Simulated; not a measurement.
Method: DFT PBE, scalar-relativistic, plane waves, PAW. Cutoff 420 eV, Γ-centred meshes of about 0.25 Å⁻¹ or finer for metals and 0.3 Å⁻¹ for insulators (2π included), Gaussian smearing. No spin polarisation.

These are static total energies at zero pressure.

Two relaxed structures of SnGeTe3:

A.

```yaml
crystal:
  lattice:
    - [3.72461, 2.15040, 6.82413]
    - [-3.72461, 2.15040, 6.82413]
    - [0.00000, -4.30080, 6.82413]
  atoms:
    - { symbol: Sn, position: [0.70327, 0.70327, 0.70327] }
    - { symbol: Sn, position: [0.20327, 0.20327, 0.20327] }
    - { symbol: Ge, position: [0.51788, 0.51788, 0.51788] }
    - { symbol: Ge, position: [0.01788, 0.01788, 0.01788] }
    - { symbol: Te, position: [0.11869, 0.78604, 0.40512] }
    - { symbol: Te, position: [0.40512, 0.11869, 0.78604] }
    - { symbol: Te, position: [0.78604, 0.40512, 0.11869] }
    - { symbol: Te, position: [0.28604, 0.61869, 0.90512] }
    - { symbol: Te, position: [0.90512, 0.28604, 0.61869] }
    - { symbol: Te, position: [0.61869, 0.90512, 0.28604] }
```

B.

```yaml
crystal:
  lattice:
    - [4.19134, 0.00000, 0.00000]
    - [-2.09567, 3.62980, 0.00000]
    - [0.00000, 0.00000, 10.09620]
  atoms:
    - { symbol: Sn, position: [0.00000, 0.00000, 0.36857] }
    - { symbol: Ge, position: [0.33333, 0.66667, 0.98291] }
    - { symbol: Te, position: [0.33333, 0.66667, 0.54126] }
    - { symbol: Te, position: [0.66667, 0.33333, 0.18211] }
    - { symbol: Te, position: [0.00000, 0.00000, 0.83514] }
```

Problem. Which is lower in energy, and by how much?

Solution. B is lower, by 89 meV/atom. A has Sn and Ge ordered on corundum sites, space group R3c (No. 161), 32.8 Å³/atom and no gap on its mesh; B has space group P3m1 (No. 156), 30.7 Å³/atom and no gap. Counting Te atoms around Ge and Sn (those within 1.25 times the shortest such distance or 1.15 times the sum of covalent radii; a plus sign parts nearer from farther groups), A has Sn 6, Ge 6 and B has Sn 6, Ge 3+3. Both come from trial cells of a structure search, whose lowest cell (R-3, 33.5 Å³/atom) lies 27 meV/atom below the lower of the two.

Weakly bound directions are ill-defined at this level, which has no dispersion term (P3m1), and this can change margins and order among such cells. Spin–orbit coupling, which can matter for Te, is left out. Cells relaxed within their symmetry can be saddle points. Some types were kept out of the candidates beforehand, so the set may lack a known form.

Time and hardware: 3 of the runs behind this (PBE cell relaxation; inputs of 5 to 10 atoms) took 7.6 to 17 min of wall time each, on one thread of Intel Xeon at 2.5 GHz (Skylake/Cascade Lake). Launch command: `dft run input.yaml --threads 1 --pin off --max-ram 2560MiB --backend cpu --events-out ev --progress --plain --runs-dir out`. The hosts were shared, and the program was a development build.
